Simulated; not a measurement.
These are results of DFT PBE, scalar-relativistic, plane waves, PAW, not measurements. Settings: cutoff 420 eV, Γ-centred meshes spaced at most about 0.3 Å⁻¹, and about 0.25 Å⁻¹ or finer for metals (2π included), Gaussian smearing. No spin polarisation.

All energies are static (0 K, no zero-point motion).

Two relaxed structures of Be2P:

A.

```
Be P
1.0
     3.40223    0.00000    0.00000
    -1.70111    2.94642    0.00000
     0.00000    0.00000    4.22097
Be P
2 1
Direct
  0.66667 0.33333 0.76540
  0.66667 0.33333 0.23460
  0.00000 0.00000 0.00000
```

B.

```
Be P
1.0
     3.41838    0.00000    0.00000
    -1.70919    2.96040    0.00000
     0.00000    0.00000    3.65958
Be P
2 1
Direct
  0.33333 0.66667 0.25714
  0.66667 0.33333 0.74286
  0.00000 0.00000 0.00000
```

Question: Which form is favoured at zero pressure, and by what margin per atom?

Answer: A is lower, by 48 meV/atom. A has space group P-6m2 (No. 187), 14.1 Å³/atom and no gap on its mesh; B has space group P-3m1 (No. 164), 12.3 Å³/atom and no gap. Even the lower one lies +0.24 eV/atom against the reference forms of the elements (uncorrected), so neither is stable at this level. In A, around Be lie 1 Be at 1.98 Å, 3 P at 2.20 Å and 1 Be at 2.24 Å; P has 6 Be at 2.20 Å. In B, Be is surrounded by 3 P at 2.19 Å and 6 Be at 2.66–2.73 Å; around P lie 6 Be at 2.19 Å. Both come from invented guesses. Shaken at random and relaxed again, A falls into a cell with space group R3m (No. 160), 156 meV/atom lower and the lowest form computed, so it is a saddle point or a shallow minimum.

Weakly bound directions are ill-defined at this level, which has no dispersion term (P-3m1), and this can change margins and order among such cells. In P-6m2, P-3m1 an odd number of electrons in the primitive cell allows no gap without spin; a larger cell or a magnetic state could open one. Cells without such a test can be saddle points. Some types were kept out of the candidates beforehand, so the set may lack a known form.
